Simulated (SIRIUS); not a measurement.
GdO, 2 atoms in the cell. The typed cell holds 2 atoms: a = 3.113 Å, b = 3.113 Å, c = 3.038 Å, α = 90.00°, β = 90.00°, γ = 120.00°. The cell comes from a database or a generator and needn't be the stable form of this composition. The cell isn't the ideal one: atoms moved at random.

| Item | Value |
| --- | --- |
| Program | SIRIUS 7.12.0 |
| Task | single point |
| Functional | PBE |
| Potentials or basis | all-electron FP-LAPW |
| Cutoff | 287 eV |
| Basis | apw+lo standard |
| k mesh | 8 × 8 × 7 |
| Occupations | fermi-dirac, width 0.05 eV |
| Spin | collinear spin, ferromagnetic start |
| Starting moments | [7.0, 0.0] μB |
| Muffin tin radii | Gd 2.6, O 1.57 bohr |
| Basis cutoff (gk_cutoff) | 4.59 1/bohr |
| Cutoff of density and potential (pw_cutoff) | 24 1/bohr |
| lmax of the basis | 13 |
| lmax of density and potential | 8 |
| Valence relativity | iora |
| Core states | Gd 1s2s2p3s3p3d4s4p, O 1s |
| Local orbitals (radial functions) | Gd 17, O 10 |
| Reference energy of the basis | 0.47 Ha |
| Smallest sphere radius times basis cutoff | 7.21 |
| Start of the SCF | LDA density |

Potentials or basis: all-electron FP-LAPW, apw+lo standard.

Command:

```sh
$ OMP_NUM_THREADS=1 sirius.scf --input=sirius_start.json --output=start.json
$ OMP_NUM_THREADS=1 sirius.scf --input=sirius.json --output=output.json --task=1
```

Hardware: 1 thread of Arm Neoverse V2 (shared host).

Problem. How long does it take, and how much memory?

Solution. Run time: 28 min on 1 thread of Arm Neoverse V2 (shared host), peak memory 2.2 GiB. Counts: scf iterations 31, k points 226, plane waves 291, basis 400, bands 32.
